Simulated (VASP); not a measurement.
Write the native input for VASP 6.6.1 that does the following.

| Quantity | Value |
| --- | --- |
| Task | relaxation of the atoms |
| Functional | LDA |
| Potentials or basis | VASP PAW LDA potentials, release 64 (H) |
| Cutoff | 520 eV |
| k mesh | 1 × 1 × 1 |
| Occupations | gaussian, width 0.02 eV |
| Spin | no spin polarisation |
| Further INCAR settings | ALGO = Normal; EDIFF = 1e-07; ISYM = 0; IBRION = 2; EDIFFG = -0.005; NSW = 90 |

The structure of H2 lies in POSCAR:

```
H
1.0
   10.0000000000      0.0000000000      0.0000000000
    0.0000000000     10.5000000000      0.0000000000
    0.0000000000      0.0000000000     11.0000000000
H
2
Direct
    0.5000000000      0.5000000000      0.4663636400
    0.5000000000      0.5000000000      0.5336363600
```

The input as run:

INCAR

```
PREC     = Accurate       # precision mode
ENCUT    = 520            # plane-wave cutoff, eV
EDIFF    = 1E-7           # SCF threshold, eV
ISMEAR   = 0              # smearing method
SIGMA    = 0.02           # smearing width, eV
LREAL    = False          # projectors in reciprocal space
LASPH    = True           # aspherical terms in the spheres
NELM     = 100            # most SCF steps
ALGO     = Normal         # electronic algorithm
ISIF     = 2              # what is computed and relaxed
LWAVE    = False          # write WAVECAR
LCHARG   = False          # write CHGCAR
IBRION   = 2              # ionic algorithm
NSW      = 90             # ionic steps
EDIFFG   = -0.005         # ionic threshold
ISYM     = 0
```

KPOINTS

```
Automatic mesh
0
Gamma
  1 1 1
```

Potentials or basis: VASP PAW LDA potentials, release 64 (H).

Launch:

```console
$ cat potpaw_LDA.64/H/POTCAR > POTCAR
$ mpirun -np 1 vasp_std > vasp.out
```

It gave:

* Energy gained by relaxing: 5.6 meV/atom
* Ionic steps: 15
* Gap between the frontier levels: 10.01 eV

Run time: 100 s on 1 thread of Intel(R) Xeon(R) Platinum 8488C (Sapphire Rapids), with other jobs on the host, peak memory 0.61 GiB.
